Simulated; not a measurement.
## Structure optimisation: zinc, beta-Sn type

Level of theory: DFT, r2SCAN, plane waves (500 eV) with PAW, scalar-relativistic. (PAW data from PBE, frozen cores regenerated.)

k-point mesh 13×13×9, Fermi-Dirac smearing 0.1 eV, no spin polarisation. Cell and atoms relax.

Starting structure:

```
Zn
1.0
    -2.44552    2.44552    1.33525
     2.44552   -2.44552    1.33525
     2.44552    2.44552   -1.33525
Zn
2
Direct
  0.00000 0.00000 0.00000
  0.75000 0.25000 0.50000
```

The pressure at the start is 2.1 GPa. By how much does the volume change?

From 15.97 to 14.28 Å³ per atom, -10.6 %. The final cell has a = 2.649 Å, b = 5.049 Å, c = 4.271 Å.

The cell has left the beta-Sn structure type; it ends in Cmcm.

How much energy does the relaxation gain?

259.2 meV per atom.

The k-point mesh keeps fewer symmetry operations than the starting structure has, so the cell can leave it.

Run time: the r2SCAN relaxation behind this (2 atoms in its input) took 13 min of wall time on one thread of Intel Xeon Platinum 8259CL (Skylake/Cascade Lake). The host was shared, and the program was a development build.
